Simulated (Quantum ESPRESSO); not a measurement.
# ordered ZnS(1-x)Se(x) in the cubic cell, stepped through the share x of Se, part 3 of 7

Wanted: a table for ordered ZnS(1-x)Se(x) in the cubic cell against the share x of Se, and what can be fitted to it.

Quantum ESPRESSO 7.5; plane-wave DFT, LDA, GBRV ultrasoft pseudopotentials.

So far. Step 2 (Relaxing cell and ions, 0):  The last row is no step: it is a fresh SCF in the final cell with a new plane-wave basis, +9 meV from the row before.

### Step 4. Complex band structure, 0

Level of this step: complex band structure by pwcond; plane-wave DFT, LDA, GBRV ultrasoft pseudopotentials (Quantum ESPRESSO).

pwcond with ikind = 0 solves for the decaying states at each energy.

m0.cbs.in reads:

```
&inputcond
  outdir = './out'
  prefixl = 'm0.scf'
  band_file = 'm0.cbs'
  ikind = 0
  ewind = 4.0
  epsproj = 1e-05
  nz1 = 7
  energy0 = 4.0
  denergy = -0.1
/
3
  0.00000000 0.00000000 1.00000000
  0.50000000 0.00000000 1.00000000
  0.50000000 0.50000000 1.00000000
51
```

On the command line:

```console
OMP_NUM_THREADS=1 mpirun -n 4 pwcond.x -in m0.cbs.in > m0.cbs.out
```

Log:

```text
[banner, memory and clock lines left out]
Program PWCOND v.7.5 starts

          URL

     ./out/m0.scf.save/

     IMPORTANT: XC functional enforced from input :
     Exchange-correlation= PZ
                           (   1   1   0   0   0   0   0)
     Any further DFT definition will be discarded
     Please, verify this is what you really want

     Reading collected, re-writing distributed wavefunctions

===== INPUT FILE containing the left lead =====

     GEOMETRY:

     lattice parameter (alat)  =      10.0057  a.u.
     the volume                =    1001.7183 (a.u.)^3
     the cross section         =     100.1145 (a.u.)^2
     l of the unit cell        =       1.0000 (alat)
     number of atoms/cell      =            8
     number of atomic types    =            2

     crystal axes: (cart. coord. in units of alat)
               a(1) = (  1.0000  0.0000  0.0000 )
               a(2) = (  0.0000  1.0000  0.0000 )
               a(3) = (  0.0000  0.0000  1.0000 )

   Cartesian axes

     site n.     atom                  positions (alat units)
          1        Zn     tau(  1)=(  0.0000  0.0000  1.0000  )
          2        Zn     tau(  2)=(  0.5000  0.5000  1.0000  )
          3        Zn     tau(  3)=(  0.5000  0.0000  0.5000  )
          4        Zn     tau(  4)=(  0.0000  0.5000  0.5000  )
          5        S      tau(  5)=(  0.2500  0.2500  0.2500  )
          6        S      tau(  6)=(  0.7500  0.7500  0.2500  )
          7        S      tau(  7)=(  0.7500  0.2500  0.7500  )
          8        S      tau(  8)=(  0.2500  0.7500  0.7500  )

     nr1s                      =           45
     nr2s                      =           45
     nr3s                      =           45
     nr1sx                     =           45
     nr2sx                     =           45
     nr3sx                     =           45
     nr1                       =           45
     nr2                       =           45
     nr3                       =           45
     nr1x                      =           45
     nr2x                      =           45
     nr3x                      =           45

 _______________________________
  Radii of nonlocal spheres:

     type       ibeta     ang. mom.          radius (alat units)
       Zn         1         0                    0.1819
       Zn         2         0                    0.1819
       Zn         3         1                    0.1819
       Zn         4         1                    0.1819
       Zn         5         2                    0.1819
       Zn         6         2                    0.1819
       S          1         0                    0.1507
       S          2         0                    0.1507
       S          3         1                    0.1507
       S          4         1                    0.1507
       S          5         2                    0.1507
       S          6         2                    0.1507
----- General information -----

----- Complex band structure calculation -----

     nrx                       =           45
     nry                       =           45
     nz1                       =            7

     energy0               =         4.0E+00
     denergy               =        -1.0E-01
     nenergy               =         51
     ecut2d                =         4.0E+01
     ewind                 =         4.0E+00
     epsproj               =         1.0E-05

     number of k_|| points=    3
                       cryst. coord.
        k(    1) = (   0.0000000   0.0000000), wk =   0.3333333
        k(    2) = (   0.5000000   0.0000000), wk =   0.3333333
        k(    3) = (   0.5000000   0.5000000), wk =   0.3333333
----- Information about left lead -----

     nocros                   =           36
     noins                    =          108
     norb                     =          180
     norbf                    =          180
     nrz                      =           45

      iorb      type   ibeta   ang. mom.   m       position (alat)
        1        1       1        0        1   taunew(   1)=(  0.0000  0.0000  0.0000)
        2        1       2        0        1   taunew(   2)=(  0.0000  0.0000  0.0000)
        3        1       3        1        1   taunew(   3)=(  0.0000  0.0000  0.0000)
        4        1       3        1        2   taunew(   4)=(  0.0000  0.0000  0.0000)
        5        1       3        1        3   taunew(   5)=(  0.0000  0.0000  0.0000)
        6        1       4        1        1   taunew(   6)=(  0.0000  0.0000  0.0000)
        7        1       4        1        2   taunew(   7)=(  0.0000  0.0000  0.0000)
        8        1       4        1        3   taunew(   8)=(  0.0000  0.0000  0.0000)
        9        1       5        2        1   taunew(   9)=(  0.0000  0.0000  0.0000)
       10        1       5        2        2   taunew(  10)=(  0.0000  0.0000  0.0000)
       11        1       5        2        3   taunew(  11)=(  0.0000  0.0000  0.0000)
       12        1       5        2        4   taunew(  12)=(  0.0000  0.0000  0.0000)
       13        1       5        2        5   taunew(  13)=(  0.0000  0.0000  0.0000)
       14        1       6        2        1   taunew(  14)=(  0.0000  0.0000  0.0000)
       15        1       6        2        2   taunew(  15)=(  0.0000  0.0000  0.0000)
       16        1       6        2        3   taunew(  16)=(  0.0000  0.0000  0.0000)
       17        1       6        2        4   taunew(  17)=(  0.0000  0.0000  0.0000)
       18        1       6        2        5   taunew(  18)=(  0.0000  0.0000  0.0000)
       19        1       1        0        1   taunew(  19)=(  0.5000  0.5000  0.0000)
       20        1       2        0        1   taunew(  20)=(  0.5000  0.5000  0.0000)
       21        1       3        1        1   taunew(  21)=(  0.5000  0.5000  0.0000)
       22        1       3        1        2   taunew(  22)=(  0.5000  0.5000  0.0000)
       23        1       3        1        3   taunew(  23)=(  0.5000  0.5000  0.0000)
       24        1       4        1        1   taunew(  24)=(  0.5000  0.5000  0.0000)
       25        1       4        1        2   taunew(  25)=(  0.5000  0.5000  0.0000)
       26        1       4        1        3   taunew(  26)=(  0.5000  0.5000  0.0000)
       27        1       5        2        1   taunew(  27)=(  0.5000  0.5000  0.0000)
       28        1       5        2        2   taunew(  28)=(  0.5000  0.5000  0.0000)
       29        1       5        2        3   taunew(  29)=(  0.5000  0.5000  0.0000)
       30        1       5        2        4   taunew(  30)=(  0.5000  0.5000  0.0000)
       31        1       5        2        5   taunew(  31)=(  0.5000  0.5000  0.0000)
[...]
-0.2512557   0.0000000   4.0000000
   0.2878876  -0.0000000   4.0000000
  -0.3084699   0.0000000   4.0000000
  -0.3513769   0.0000000   4.0000000
  -0.4083282   0.0000000   4.0000000
  -0.4357555   0.0000000   4.0000000
  -0.4498475   0.0000000   4.0000000
  -0.4513507   0.0000000   4.0000000
  -0.4527513  -0.0000000   4.0000000
  -0.4540147   0.0000000   4.0000000
  -0.4544574   0.0000000   4.0000000
  -0.4548731   0.0000000   4.0000000
  -0.4550173   0.0000000   4.0000000
  -0.4550677   0.0000000   4.0000000
  -0.4550689   0.0000000   4.0000000
  -0.4550689  -0.0000000   4.0000000
  -0.4550689  -0.0000000   4.0000000
  -0.4550689  -0.0000000   4.0000000
  -0.4550689  -0.0000000   4.0000000
  -0.4550689  -0.0000000   4.0000000
  -0.4550689  -0.0000000   4.0000000
  -0.4550689  -0.0000000   4.0000000
  -0.4550689  -0.0000000   4.0000000
  -0.4550689  -0.0000000   4.0000000
  -0.4550689  -0.0000000   4.0000000
  -0.4550689  -0.0000000   4.0000000
  -0.4550689  -0.0000000   4.0000000
  -0.4550689  -0.0000000   4.0000000
  -0.4550689  -0.0000000   4.0000000
  -0.4550689  -0.0000000   4.0000000
  -0.4550689  -0.0000000   4.0000000
  -0.4550689  -0.0000000   4.0000000
  -0.4550689  -0.0000000   4.0000000
  -0.4550689  -0.0000000   4.0000000
  -0.4550689  -0.0000000   4.0000000
  -0.4550689  -0.0000000   4.0000000
  -0.4550689  -0.0000000   4.0000000
  -0.4550689  -0.0000000   4.0000000
  -0.4550689  -0.0000000   4.0000000
  -0.4550689  -0.0000000   4.0000000
  -0.4550689  -0.0000000   4.0000000
  -0.4550689  -0.0000000   4.0000000
  -0.4550689  -0.0000000   4.0000000
  -0.4550689   0.0000000   4.0000000
  -0.4550689  -0.0000000   4.0000000
  -0.4550689  -0.0000000   4.0000000

---  E-Ef =    3.9000000  k =    0.0000000   0.0000000
---  ie =          2  ik =          1
 Nchannels of the left tip =           48
 Right moving states:
   k1(2pi/a)   k2(2pi/a)   E-Ef (eV)
   0.0505613  -0.0000000   3.9000000
   0.0506573  -0.0000000   3.9000000
   0.0874975  -0.0000000   3.9000000
   0.2362345   0.0000000   3.9000000
   0.2362661   0.0000000   3.9000000
   0.3338996   0.0000000   3.9000000
   0.4016950  -0.0000000   3.9000000
   0.4252575   0.0000000   3.9000000
   0.4292496  -0.0000000   3.9000000
   0.4434053  -0.0000000   3.9000000
   0.4463220  -0.0000000   3.9000000
   0.4475911   0.0000000   3.9000000
   0.4480358   0.0000000   3.9000000
   0.4484533   0.0000000   3.9000000
   0.4485981  -0.0000000   3.9000000
   0.4486488  -0.0000000   3.9000000
   0.4486499  -0.0000000   3.9000000
   0.4486499  -0.0000000   3.9000000
   0.4486499  -0.0000000   3.9000000
   0.4486499  -0.0000000   3.9000000
   0.4486499  -0.0000000   3.9000000
   0.4486499  -0.0000000   3.9000000
   0.4486499  -0.0000000   3.9000000
   0.4486499  -0.0000000   3.9000000
   0.4486499  -0.0000000   3.9000000
   0.4486499  -0.0000000   3.9000000
   0.4486499  -0.0000000   3.9000000
   0.4486499  -0.0000000   3.9000000
   0.4486499  -0.0000000   3.9000000
   0.4486499  -0.0000000   3.9000000
   0.4486499  -0.0000000   3.9000000
   0.4486499  -0.0000000   3.9000000
   0.4486499  -0.0000000   3.9000000
   0.4486499  -0.0000000   3.9000000
   0.4486499  -0.0000000   3.9000000
   0.4486499  -0.0000000   3.9000000
   0.4486499  -0.0000000   3.9000000
   0.4486499  -0.0000000   3.9000000
   0.4486499  -0.0000000   3.9000000
   0.4486499  -0.0000000   3.9000000
   0.4486499  -0.0000000   3.9000000
   0.4486499  -0.0000000   3.9000000
   0.4486499  -0.0000000   3.9000000
   0.4486499  -0.0000000   3.9000000
   0.4486499  -0.0000000   3.9000000
   0.4486499  -0.0000000   3.9000000
   0.4486499   0.0000000   3.9000000
   0.4486499   0.0000000   3.9000000
 Left moving states:
   k1(2pi/a)   k2(2pi/a)   E-Ef (eV)
  -0.0505613  -0.0000000   3.9000000
  -0.0506573  -0.0000000   3.9000000
  -0.0874975  -0.0000000   3.9000000
  -0.2362345   0.0000000   3.9000000
  -0.2362661   0.0000000   3.9000000
  -0.3338996   0.0000000   3.9000000
  -0.4016950   0.0000000   3.9000000
  -0.4252575   0.0000000   3.9000000
  -0.4292496   0.0000000   3.9000000
  -0.4434053   0.0000000   3.9000000
  -0.4463220   0.0000000   3.9000000
  -0.4475911   0.0000000   3.9000000
  -0.4480358   0.0000000   3.9000000
  -0.4484533   0.0000000   3.9000000
  -0.4485981   0.0000000   3.9000000
  -0.4486488   0.0000000   3.9000000
  -0.4486499  -0.0000000   3.9000000
  -0.4486499  -0.0000000   3.9000000
  -0.4486499  -0.0000000   3.9000000
  -0.4486499   0.0000000   3.9000000
  -0.4486499   0.0000000   3.9000000
  -0.4486499   0.0000000   3.9000000
  -0.4486499   0.0000000   3.9000000
  -0.4486499   0.0000000   3.9000000
  -0.4486499   0.0000000   3.9000000
  -0.4486499   0.0000000   3.9000000
  -0.4486499   0.0000000   3.9000000
  -0.4486499   0.0000000   3.9000000
  -0.4486499   0.0000000   3.9000000
  -0.4486499   0.0000000   3.9000000
  -0.4486499   0.0000000   3.9000000
  -0.4486499   0.0000000   3.9000000
  -0.4486499   0.0000000   3.9000000
  -0.4486499   0.0000000   3.9000000
  -0.4486499   0.0000000   3.9000000
  -0.4486499   0.0000000   3.9000000
  -0.4486499   0.0000000   3.9000000
  -0.4486499   0.0000000   3.9000000
  -0.4486499   0.0000000   3.9000000
  -0.4486499   0.0000000   3.9000000
  -0.4486499   0.0000000   3.9000000
  -0.4486499   0.0000000   3.9000000
  -0.4486499   0.0000000   3.9000000
  -0.4486499   0.0000000   3.9000000
  -0.4486499   0.0000000   3.9000000
  -0.4486499   0.0000000   3.9000000
  -0.4486499   0.0000000   3.9000000
  -0.4486499   0.0000000   3.9000000
[... further energies and points left out ...]
---  E-Ef =   -0.9000000  k =    0.5000000   0.5000000
---  ie =         50  ik =          3
 Nchannels of the left tip =            8
 Right moving states:
   k1(2pi/a)   k2(2pi/a)   E-Ef (eV)
  -0.0224172  -0.0000000  -0.9000000
   0.0315381  -0.0000000  -0.9000000
   0.0869136   0.0000000  -0.9000000
   0.0965278  -0.0000000  -0.9000000
   0.0972041  -0.0000000  -0.9000000
   0.0972043  -0.0000000  -0.9000000
   0.0972351   0.0000000  -0.9000000
   0.0972360   0.0000000  -0.9000000
 Left moving states:
   k1(2pi/a)   k2(2pi/a)   E-Ef (eV)
   0.0224172   0.0000000  -0.9000000
  -0.0315381  -0.0000000  -0.9000000
  -0.0869136  -0.0000000  -0.9000000
  -0.0965278  -0.0000000  -0.9000000
  -0.0972041   0.0000000  -0.9000000
  -0.0972043   0.0000000  -0.9000000
  -0.0972351   0.0000000  -0.9000000
  -0.0972360  -0.0000000  -0.9000000

---  E-Ef =   -1.0000000  k =    0.5000000   0.5000000
---  ie =         51  ik =          3
 Nchannels of the left tip =           16
 Right moving states:
   k1(2pi/a)   k2(2pi/a)   E-Ef (eV)
   0.0224637  -0.0000000  -1.0000000
  -0.0319973  -0.0000000  -1.0000000
   0.0783053  -0.0000000  -1.0000000
   0.0879956  -0.0000000  -1.0000000
   0.0886772  -0.0000000  -1.0000000
   0.0886775  -0.0000000  -1.0000000
   0.0887085   0.0000000  -1.0000000
   0.0887094   0.0000000  -1.0000000
   0.2130133  -0.0000000  -1.0000000
   0.2140715  -0.0000000  -1.0000000
   0.2143694  -0.0000000  -1.0000000
   0.2169035  -0.0000000  -1.0000000
   0.4595580   0.0000000  -1.0000000
   0.4603979   0.0000000  -1.0000000
   0.4605925  -0.0000000  -1.0000000
   0.4606888  -0.0000000  -1.0000000
 Left moving states:
   k1(2pi/a)   k2(2pi/a)   E-Ef (eV)
  -0.0224637  -0.0000000  -1.0000000
   0.0319973   0.0000000  -1.0000000
  -0.0783053   0.0000000  -1.0000000
  -0.0879956   0.0000000  -1.0000000
  -0.0886772   0.0000000  -1.0000000
  -0.0886772   0.0000000  -1.0000000
  -0.0887085   0.0000000  -1.0000000
  -0.0887094   0.0000000  -1.0000000
  -0.2130133  -0.0000000  -1.0000000
  -0.2140715  -0.0000000  -1.0000000
  -0.2143694  -0.0000000  -1.0000000
  -0.2169035  -0.0000000  -1.0000000
  -0.4595580  -0.0000000  -1.0000000
  -0.4603979   0.0000000  -1.0000000
  -0.4605925  -0.0000000  -1.0000000
  -0.4606888  -0.0000000  -1.0000000

Note: The following floating-point exceptions are signalling: IEEE_INVALID_FLAG IEEE_UNDERFLOW_FLAG
Note: The following floating-point exceptions are signalling: IEEE_INVALID_FLAG IEEE_UNDERFLOW_FLAG
Note: The following floating-point exceptions are signalling: IEEE_INVALID_FLAG IEEE_UNDERFLOW_FLAG
Note: The following floating-point exceptions are signalling: IEEE_INVALID_FLAG IEEE_UNDERFLOW_FLAG
```

Elapsed: 22 min, on 4 MPI ranks of Arm Neoverse V1, shared host; peak memory 0.71 GiB; 87 min of CPU time.

The run finished, but its numbers are not taken as the system's. The fault: open channels inside the gap, a failure of the reduced basis.

(Continued in part 4 of 7.)

[Logs are printed without paths, hosts, clocks, repeated set-up lines and the standing remarks that a program may print on its own settings, such as how far it seeks lower states.]

[Hosts, paths, dates, database ids (printed as entryN), source tags and the programs' standing remarks are cut or masked in the printed files.]

[Maps of the electrostatic potential energy from the unnamed code leave out the sawtooth potential of an applied field or a dipole correction, so their vacuum need not be flat; planar profiles and work functions include it.]
